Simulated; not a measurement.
Cu Kα1 powder pattern (kinematic, no thermal factors).
2θ (°) (relative intensity): 15.01 (2), 20.06 (1), 25.15 (2), 30.29 (15), 30.65 (30), 31.07 (1), 32.31 (1), 34.29 (2), 36.90 (2), 40.05 (5), 43.63 (100), 43.89 (52), 47.58 (1), 54.26 (11), 62.99 (7), 63.82 (16), 71.68 (4), 72.25 (4), 72.45 (4), 74.82 (2), 78.06 (1), 79.94 (13), 80.50 (30)

The pattern is computed from a structure relaxed with the program, DFT PBE, scalar-relativistic, plane waves, PAW. No spin polarisation. Its elements are Al, Ni, Pd.

Problem. Give the structure.

Solution. Al6Ni5Pd.
Space group P4/mmm (No. 123). a = 2.915 Å, b = 2.915 Å, c = 17.693 Å, α = 90.00°, β = 90.00°, γ = 90.00°
```tsv
atom	site	symmetry	x	y	z
Al	2g	4mm	0.0000	0.0000	0.7569
Al	2g	4mm	0.0000	0.0000	0.9191
Al	2g	4mm	0.0000	0.0000	0.4051
Ni	2h	4mm	0.5000	0.5000	0.8383
Ni	1c	4/mmm	0.5000	0.5000	0.0000
Ni	2h	4mm	0.5000	0.5000	0.3241
Pd	1d	4/mmm	0.5000	0.5000	0.5000
```

A pattern alone doesn't exclude other cells with like lines; this is the one computed.

The cell was found from a structure generator's guess, not taken from experiment.

Wall time of the runs with 12 atoms in the input, where recorded: PBE single point, 59 s; PBE cell relaxation, 85 s. They ran on 4 threads of Intel Xeon at 2.5 GHz (Skylake/Cascade Lake). The times give a sense of scale, and aren't a controlled comparison. The hosts were shared with other jobs. The program was a development build.
